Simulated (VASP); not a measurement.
# CdTe (F-43m) in VASP: single point with PBE

Aim: the single point of CdTe with PBE.

Program: VASP 6.6.1. These are calculated values, not measurements. Logs are shortened: lines on timing, memory, paths and dates and some standing lists are left out, and cuts for length are marked.

**What was measured.**

From a printed reference work, data compilation, for a bulk crystal of CdTe at 0 K: band gap 1.607 eV.

How close the calculation comes is told below.

**1. The cell of the first run**

It takes space group F-43m (No. 216, cubic). The conventional cell has a = 6.619 Å, b = 6.619 Å, c = 6.619 Å, α = 90.00°, β = 90.00°, γ = 90.00°. Cd (site symmetry -43m) has 4 Te at 2.87 Å within 3.8 Å. Within 3.8 Å of Te (site symmetry -43m) lie 4 Cd at 2.87 Å.

**2. Single point, PBE**

Input file INCAR:

```
ALGO = Normal
EDIFF = 1E-6
ENCUT = 500
GGA = PE
GGA_COMPAT = False
ISIF = 2
ISMEAR = 0
LASPH = True
LCHARG = True
LELF = True
LREAL = False
LVHAR = True
LWAVE = False
NBANDS = 16
NELM = 120
PREC = Accurate
SIGMA = 0.02
```

Input file KPOINTS:

```
k-points
0
Gamma
  10 10 10
```

Input file POSCAR:

```
CdTe
1.0
    0.0000000000      3.3095031376      3.3095031376
    3.3095031376      0.0000000000      3.3095031376
    3.3095031376      3.3095031376      0.0000000000
Cd Te
1 1
Direct
    0.0000000000      0.0000000000      0.0000000000
    0.2500000000      0.2500000000      0.2500000000
```

Potentials or basis: VASP PAW PBE potentials, release 64 (Cd, Te).

Command:

```sh
> cat potpaw_PBE.64/Cd/POTCAR potpaw_PBE.64/Te/POTCAR > POTCAR
> mpirun -np 1 vasp_std > vasp.out
```

OUTCAR:

```text
EDIFF = 1E-6
   ENCUT = 500
   GGA = PE
   ISIF = 2
   ISMEAR = 0
   LASPH = True
   LREAL = False
   NELM = 120
   PREC = Accurate

 ion  position               nearest neighbor table
   1  0.000  0.000  0.000-   2 2.87   2 2.87   2 2.87   2 2.87
   2  0.250  0.250  0.250-   1 2.87   1 2.87   1 2.87   1 2.87

  LATTYP: Found a face centered cubic cell.
 ALAT       =     6.6190062752

  Lattice vectors:

 A1 = (   0.0000000000,   3.3095031376,   3.3095031376)
 A2 = (   3.3095031376,   0.0000000000,   3.3095031376)
 A3 = (   3.3095031376,   3.3095031376,   0.0000000000)

Analysis of symmetry for initial positions (statically):
=====================================================================
 Subroutine PRICEL returns:
 Original cell was already a primitive cell.

 Routine SETGRP: Setting up the symmetry group for a
 face centered cubic supercell.

 Subroutine GETGRP returns: Found 24 space group operations
 (whereof 24 operations were pure point group operations)
 out of a pool of 48 trial point group operations.

The static configuration has the point symmetry T_d .

Analysis of symmetry for dynamics (positions and initial velocities):
=====================================================================
 Subroutine PRICEL returns:
 Original cell was already a primitive cell.

 Routine SETGRP: Setting up the symmetry group for a
 face centered cubic supercell.

 Subroutine GETGRP returns: Found 24 space group operations
 (whereof 24 operations were pure point group operations)
 out of a pool of 48 trial point group operations.

The dynamic configuration has the point symmetry T_d .

 Subroutine INISYM returns: Found 24 space group operations
 (whereof 24 operations are pure point group operations),
 and found     1 'primitive' translations

----------------------------------------------------------------------------------------

                                     Primitive cell

  volume of cell :      72.4967

  direct lattice vectors                    reciprocal lattice vectors
     0.000000000  3.309503138  3.309503138    -0.151080080  0.151080080  0.151080080
     3.309503138  0.000000000  3.309503138     0.151080080 -0.151080080  0.151080080
     3.309503138  3.309503138  0.000000000     0.151080080  0.151080080 -0.151080080

  length of vectors
[... 80 lines left out ...]
   ENCUT  =  500.0 eV  36.75 Ry    6.06 a.u.   8.53  8.53  8.53*2*pi/ulx,y,z
   NELM   =    120;   NELMIN=  2; NELMDL= -5     # of ELM steps
   EDIFF  = 0.1E-05   stopping-criterion for ELM
   LREAL  =      F    real-space projection
   EDIFFG = 0.1E-04   stopping-criterion for IOM
   NSW    =      0    number of steps for IOM
   IBRION =     -1    ionic relax: 0-MD 1-quasi-New 2-CG
   NFREE  =      0    steps in history (QN), initial steepest desc. (CG)
   ISIF   =      2    stress and relaxation
   ISYM   =      2    0-nonsym 1-usesym 2-fastsym
   POTIM  = 0.5000    time-step for ionic-motion
   TEBEG  =    0.0;   TEEND  =   0.0 temperature during run
   PSTRESS=    0.0 pullay stress
   NELECT =      18.0000    total number of electrons
   NUPDOWN=      -1.0000    fix difference up-down
   EMIN   =  10.00;   EMAX   =-10.00  energy-range for DOS
   EFERMI =   0.00;   METHOD = LEGACY
   ISMEAR =     0;   SIGMA  =   0.02  broadening in eV -4-tet -1-fermi 0-gaus
   EFERMI_NEDOS =   21; number of points for ismear=-14 and -15
   IALGO  =     38    algorithm
   IMIX   =      4    mixing-type and parameters
     AMIX     =   0.40;   BMIX     =  1.00
     AMIX_MAG =   1.60;   BMIX_MAG =  1.00
  volume/ion in A,a.u.               =      36.25       244.62
  Fermi-wavevector in a.u.,A,eV,Ry     =   1.028947  1.944427 14.404913  1.058731
  Thomas-Fermi vector in A             =   2.162969
   LORBIT       =      0    0 simple, 1 ext, 2 COOP (PROOUT), +10 PAW based schemes
   GGA     = PE    functional components
   LHFCALC =     F    Hartree Fock is set to
   AEXX    =    0.0000 exact exchange contribution
   IVDW    =     0    specifies the selected vdW correction
   LEPSILON=     F    determine dielectric tensor
   LRPA    =     F    only Hartree local field effects (RPA)
 non-spin polarized calculation
 Gauss-broadening in eV      SIGMA  =   0.02
  energy-cutoff  :      500.00
  volume of cell :       72.50
 maximum number of plane-waves:      1856
 NGX is ok and might be reduce to    36

 number of electron      18.0000006 magnetization

 Free energy of the ion-electron system (eV)
  ---------------------------------------------------
  ext. energy  EPLUGINS =         0.00000000
  ---------------------------------------------------
  free energy    TOTEN  =        -4.81279417 eV

  energy without entropy =       -4.81279417  energy(sigma->0) =       -4.81279417

 E-fermi :   1.9025     XC(G=0):  -8.3079

 val. band max:        1.7933553898   @ k =   0.0000   0.0000   0.0000
 cond. band min:       2.3755248762   @ k =   0.0000   0.0000   0.0000
 fundamental gap:      0.5821694863
 Fermi energy:         1.9025408653

 k-point     1 :       0.0000    0.0000    0.0000
  band No.  band energies     occupation
      1      -9.0389      2.00000
      2      -6.2939      2.00000
      3      -6.2939      2.00000
      4      -6.2939      2.00000
      5      -6.0774      2.00000
      6      -6.0774      2.00000
[... 433 lines left out ...]
      3      -6.1924      2.00000
      4      -6.1364      2.00000
      5      -6.0583      2.00000
      6      -5.8417      2.00000
[... 8 lines left out ...]
     15      12.1613      0.00000
     16      13.2127      0.00000

 [... further k-points ...]

------------------------ aborting loop because EDIFF is reached ----------------------------------------

  FORCE on cell =-STRESS in cart. coord.  units (eV):
  Direction    XX          YY          ZZ          XY          YZ          ZX
  --------------------------------------------------------------------------------------
  -------------------------------------------------------------------------------------
  Total        0.0452566      0.0452566      0.0452566     -0.0000000     -0.0000000      0.0000000
  in kB        1.0001701      1.0001701      1.0001701     -0.0000000     -0.0000000      0.0000000
  external PRESSURE =       1.0001701 kB  Pullay stress =       0.0000000 kB

 VOLUME and BASIS-vectors are now :
 -----------------------------------------------------------------------------
  energy-cutoff  :      500.00
  volume of cell :       72.50
      direct lattice vectors                 reciprocal lattice vectors
     0.000000000  3.309503138  3.309503138    -0.151080080  0.151080080  0.151080080
     3.309503138  0.000000000  3.309503138     0.151080080 -0.151080080  0.151080080
     3.309503138  3.309503138  0.000000000     0.151080080  0.151080080 -0.151080080

 POSITION                                       TOTAL-FORCE (eV/Angst)
 -----------------------------------------------------------------------------------
      0.00000      0.00000      0.00000         0.000000      0.000000      0.000000
      1.65475      1.65475      1.65475        -0.000000     -0.000000     -0.000000
 -----------------------------------------------------------------------------------
    total drift:                                0.000000      0.000000     -0.000000

  FREE ENERGIE OF THE ION-ELECTRON SYSTEM (eV)
  ---------------------------------------------------
  free  energy   TOTEN  =        -4.8127941657 eV

  energy  without entropy=       -4.8127941657  energy(sigma->0) =       -4.81279417
```

OSZICAR:

```text
N       E                     dE             d eps       ncg     rms          rms(c)
DAV:   1     0.969615750505E+02    0.96962E+02   -0.81278E+03  1528   0.939E+02
DAV:   2    -0.147042245491E+01   -0.98432E+02   -0.93925E+02  1832   0.231E+02
DAV:   3    -0.501263573588E+01   -0.35422E+01   -0.35375E+01  1792   0.453E+01
DAV:   4    -0.504703686842E+01   -0.34401E-01   -0.34399E-01  2272   0.393E+00
DAV:   5    -0.504711676766E+01   -0.79899E-04   -0.79899E-04  1888   0.180E-01    0.493E+00
DAV:   6    -0.482625793308E+01    0.22086E+00   -0.37680E-01  1768   0.697E+00    0.414E+00
DAV:   7    -0.481139410422E+01    0.14864E-01   -0.10106E-01  1800   0.202E+00    0.163E+00
DAV:   8    -0.481234840897E+01   -0.95430E-03   -0.97105E-03  1664   0.110E+00    0.438E-01
DAV:   9    -0.481269818997E+01   -0.34978E-03   -0.97300E-04  1832   0.309E-01    0.938E-02
DAV:  10    -0.481275267968E+01   -0.54490E-04   -0.10650E-04  1928   0.100E-01    0.546E-02
DAV:  11    -0.481279503146E+01   -0.42352E-04   -0.81077E-05  1808   0.527E-02    0.366E-02
DAV:  12    -0.481279416572E+01    0.86573E-06   -0.30997E-06  1832   0.127E-02
   1 F= -.48127942E+01 E0= -.48127942E+01  d E =-.385466E-17
```

Wall time 33 s (1 thread of Intel Xeon 8481C, shared host); peak memory 0.23 GiB.

What came out:

```
Free energy            : -4.8128 eV
Pressure               : 0.1 GPa
Band gap on the k mesh : 0.58 eV
```

Caveat: semilocal functionals underestimate gaps, and a narrow one can read as zero; spin-orbit coupling is left out, which moves the levels of the heavy elements.

**3. How close it comes**

Step 2. Against the measured gap of CdTe, 1.607 eV (0 K; a printed reference work, data compilation), the calculated 0.58 eV is off by -1.02 eV. So large a miss can be the level of theory's own, or it may mean another phase, state or a wrong row. Spin-orbit coupling on Cd, Te is left out. The value is that of PBE, without temperature or zero-point motion. Semilocal functionals fall short of measured gaps as a rule.
